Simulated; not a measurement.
Theory: DFT PBE, scalar-relativistic, plane waves, PAW. All cells share a 420 eV cutoff and Γ-centred k meshes spaced at most about 0.3 Å⁻¹ (about 0.25 or finer for metals, 2π included). No spin polarisation.

Formation energies are uncorrected and refer to the elements' standard structures at the same level (N₂ as a molecule).

All energies are static (0 K, no zero-point motion). Larger cells and other orderings weren't all tried, so the list isn't exhaustive. Spin–orbit coupling, which can matter for Hf, is left out. The cell is a metal run without spin; a magnetic state may lie lower.

A search for HfAl₂N₃ gave 4 distinct relaxed structures. Coordination counts N atoms around Al and Hf (those within 1.25 times the shortest such distance or 1.15 times the sum of covalent radii). Cells relaxed within their symmetry can be saddle points.

Question: What is the best candidate for HfAl₂N₃?

Answer: The one with Hf and Al ordered on rock salt sites, space group P-3m1 (No. 164), reached from: Hf and Al ordered on rock salt sites. It has a = 2.980 Å, c = 7.516 Å, 9.6 Å³/atom, no gap on the mesh. Hf has 6 N at 2.26 Å, 6 Hf at 2.98 Å and 6 Al at 3.10 Å; Al has 6 N at 2.05–2.08 Å, 9 Al at 2.91–2.98 Å and 3 Hf at 3.10 Å; around N on a site of symmetry 3m lie 3 Al at 2.05 Å and 3 Hf at 2.26 Å; around N on a site of symmetry -3m lie 6 Al at 2.08 Å. Its energy over the elements is −1.20 eV/atom. A negative formation energy is needed for stability but isn't enough: competing phases decide. An observed structure of this formula, if there is one, may be missing.

```xyz
6
Lattice="2.9802 0.0000 0.0000 -1.4901 2.5810 0.0000 0.0000 0.0000 7.5161" Properties=species:S:1:pos:R:3 pbc="T T T"
Hf    0.0000    0.0000    3.7581
Al    1.4901    0.8603    6.3408
Al    0.0000    1.7206    1.1753
N     0.0000    1.7206    5.2190
N     1.4901    0.8603    2.2971
N     0.0000    0.0000    0.0000
```

Question: How much higher is the P6_3/mmc structure with 10.0 Å³/atom and coordination Hf 6, Al 6 (reached from: Hf/Al ordered on a cell of HfN)?

Answer: 0.34 eV/atom. It has no gap on its mesh.

Question: How much higher is the P-3m1 structure with 10.1 Å³/atom and coordination Hf 6, Al 6 (reached from: Hf/Al ordered on a cell of HfN)?

Answer: 0.32 eV/atom. It has no gap on its mesh.
